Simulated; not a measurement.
Polymorphs of Sc3I

These are results of an electronic-structure code, DFT PBE, scalar-relativistic, plane waves, PAW, not measurements. Settings: cutoff 420 eV, Γ-centred meshes spaced at most about 0.3 Å⁻¹, and about 0.25 Å⁻¹ or finer for metals (2π included), Gaussian smearing. No spin polarisation.

Energies over the elements count from the elements' standard structures at the same level, with no fitted energy shifts.

These are static total energies at zero pressure. Only the structures computed here compete, so a lower one can exist. These runs have no spin–orbit coupling, which can matter for I. The reference form of I is held partly by dispersion forces, which this level lacks.

Invented guesses were relaxed alike, and ends that match in structure were merged. ΔE counts from the first row. Coordination counts Sc atoms around I (those within 1.25 times the shortest such distance or 1.15 times the sum of covalent radii). The ends were matched against large subsets of the Crystallography Open Database and the Materials Project, so a missing match doesn't prove that a structure is unreported.

| # | reached from | type and space group | atoms | Å³/atom | coordination | ΔE (meV/atom) | gap on mesh (eV) | in databases |
| --- | --- | --- | --- | --- | --- | --- | --- | --- |
| 1 | TiAl3 (D0_22) type (I4/mmm) | I4/mmm (No. 139) | 4 | 24.2 | I 12 | 0 | 0.00 | no match |
| 2 | anti-AlF3 type (R-3c) | R-3c (No. 167) | 8 | 27.6 | I 6 | 54 | 0.00 | no match |
| 3 | random cell | Pm-3m (No. 221) | 4 | 23.8 | I 12 | 82 | 0.00 | no match |
| 4 | random cell with space group R-3m | R-3m (No. 166) | 4 | 40.1 | I 6 | 748 | 0.00 | no match |

The lowest: Space group I4/mmm (No. 139), tetragonal, a = 4.408 Å, c = 9.954 Å. Sc on a site of symmetry 4/mmm is surrounded by 4 I at 3.12 Å and 8 Sc at 3.32 Å; Sc on a site of symmetry -4m2 is surrounded by 4 Sc at 3.12 Å, 4 I at 3.32 Å and 4 Sc at 3.32 Å; I is surrounded by 4 Sc at 3.12 Å and 8 Sc at 3.32 Å. Its energy over the elements is 0.00 eV/atom. The formation energy is too near zero to say whether this cell lies below the elements. An observed structure of this formula, if there is one, may be missing.

Space group I4/mmm (No. 139). a = 4.408 Å, b = 4.408 Å, c = 9.954 Å, α = 90.00°, β = 90.00°, γ = 90.00°
```csv
atom,site,symmetry,x,y,z
Sc,2b,4/mmm,0.5000,0.5000,0.0000
Sc,4d,-4m2,0.5000,0.0000,0.2500
I,2a,4/mmm,0.0000,0.0000,0.0000
```

The second: Space group R-3c (No. 167), trigonal, a = 6.738 Å, c = 16.827 Å. Around Sc lie 2 I at 2.81 Å, 4 Sc at 3.31–3.44 Å and 4 Sc at 3.71 Å; I has 6 Sc at 2.81 Å. Counting Sc atoms around I, the first has I 12 and the second has I 6. Cells relaxed within their symmetry can be saddle points.

Space group R-3c:H (No. 167). a = 6.738 Å, b = 6.738 Å, c = 16.827 Å, α = 90.00°, β = 90.00°, γ = 120.00°
| atom | site | symmetry | x | y | z |
| --- | --- | --- | --- | --- | --- |
| Sc | 18e | .2 | 0.6167 | 0.6667 | 0.4167 |
| I | 6b | -3. | 0.0000 | 0.0000 | 0.5000 |

Some types were kept out of the candidates beforehand, so the set may lack a known form.
